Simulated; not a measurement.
Two free-standing sheets computed with an electronic-structure code: LiF (honeycomb monolayer, relaxed with r2SCAN, a = 3.086 Å); ZnF2 (1T monolayer, relaxed with r2SCAN, a = 3.117 Å). These are one-electron levels of isolated sheets against the vacuum level; interface dipoles and quasiparticle corrections are left out. Simulated, non-magnetic, generated structures, which need not be known phases.

| level | LiF valence top (eV) | LiF conduction bottom (eV) | ZnF2 valence top (eV) | ZnF2 conduction bottom (eV) |
| --- | --- | --- | --- | --- |
| PBE | -7.90 | -1.10 | -8.87 | -4.21 |
| r2SCAN | -8.36 | -0.65 | -9.32 | -3.91 |
| HSE06 | -9.46 | -0.81 | -10.71 | -3.54 |
| PBE0 | -9.87 | -0.54 | -11.12 | -3.19 |

Work out the band offsets of the pair with HSE06.
Valence offset: -9.46 − (-10.71) = 1.25 eV, with LiF on top. Conduction offset: |-0.81 − (-3.54)| = 2.73 eV, with ZnF2 lower.

Which type of alignment is that, and where do carriers collect?
Type II: holes collect in LiF and electrons in ZnF2, across an interlayer gap of -3.54 − (-9.46) = 5.92 eV. All levels in the table give this type.

What is the lattice mismatch?
(3.117 − 3.086)/3.086 = +1.0 %, small enough for a commensurate stack with little strain.

Do the edges of LiF straddle the water redox levels at pH 0, −4.44 and −5.67 eV?
The conduction bottom, -0.81 eV, lies 3.63 eV above H⁺/H₂, and the valence top, -9.46 eV, 3.79 eV below O₂/H₂O: yes, before overpotentials and solvation.

The meshes of the hybrids are coarse, so their gaps aren't converged to the digits shown.

For some runs the program warns that the potential is rough where the density is thin, which bears on empty states near the vacuum.

Time and hardware: 12 timed runs behind this (inputs of 2 to 3 atoms) needed 2.5 to 21 s of wall time each (median 11 s), on 2 threads of AMD EPYC 7R13 (Zen 3), plus one NVIDIA H100 GPU for 8 of the runs. Of these: PBE band structure (2 runs), 2.5 to 3.4 s each on 2 threads; PBE0 single point (2 runs), 19 to 21 s each on one NVIDIA H100 GPU, with 2 threads. This isn't a like-for-like benchmark. The hosts were shared with other jobs. The program was a development build.
